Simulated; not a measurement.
# SnGe3Te4 polymorphs, one row open

Level of theory: DFT PBE, scalar-relativistic, plane waves, PAW. All cells share a 420 eV cutoff and Γ-centred k meshes spaced at most about 0.3 Å⁻¹ (about 0.25 or finer for metals, 2π included). No spin polarisation.

These are static total energies at zero pressure. Rows are sorted by volume; energies count from the lowest form computed. Coordination counts Te atoms around Ge and Sn (those within 1.25 times the shortest such distance or 1.15 times the sum of covalent radii, 1.27 where that leaves under three; a plus sign parts nearer from farther groups; the shortest distance is added where it exceeds 1.18 times the sum of covalent radii; a slash parts the counts of unlike sites). The table shows 7 of 9 forms computed.

```csv
row,form,source,atoms,coordination,V (Å³/atom),gap on mesh (eV),ΔE (meV/atom)
1,I4/mmm,invented,8,"Sn 6, Ge 6/6 from 3.1 Å",28.6,0,24
2,Pm-3m,invented,8,"Sn 6, Ge 6 from 3.1 Å",28.8,0,31
3,R3m,invented,8,"Sn 3+3, Ge 3+3",29.4,0.53,0
4,Cm,invented,8,"Sn 6, Ge 3+3",29.6,0.42,1
5,Pm,invented,8,"Sn 5+1, Ge 3+2/3+3",29.8,0.44,10
6,R3m,invented,8,"Sn 6, Ge 3+3",30.0,0.14,8
7,Pmm2,invented,8,"Sn 5, Ge 1+4",30.7,0.34,?
```

The cell of row 7:

```xyz
8
Lattice="4.3432 0.0000 0.0000 0.0000 4.3905 0.0000 0.0000 0.0000 12.8696" Properties=species:S:1:pos:R:3 pbc="T T T"
Sn    2.1716    2.1953    1.8361
Ge    0.0000    2.1953    8.4318
Ge    0.0000    0.0000    4.4583
Ge    2.1716    0.0000   10.9144
Te    2.1716    2.1953    4.7699
Te    0.0000    2.1953   11.1558
Te    0.0000    0.0000    1.7133
Te    2.1716    0.0000    8.1988
```

Problem. Estimate the missing energy, and say where the row ranks.

Solution. 58 meV/atom, which puts it above row 2, the highest in the table. Counting Te atoms around Ge and Sn, row 7 has Sn 5, Ge 1+4 and the lowest form (row 3) has Sn 3+3, Ge 3+3.

An observed structure of this formula, if there is one, may be missing.

No dispersion correction is applied, so the spacing and binding between layers, chains or molecules are poorly described (Pmm2), and this can change margins and order among such cells. Spin–orbit coupling, which can matter for Te, is left out. Kohn–Sham gaps at this level usually fall short of measured ones. The missing spin–orbit coupling can work the other way here. Cells relaxed within their symmetry can be saddle points. Some candidate types were left out of the draw beforehand, so a known form may be missing.
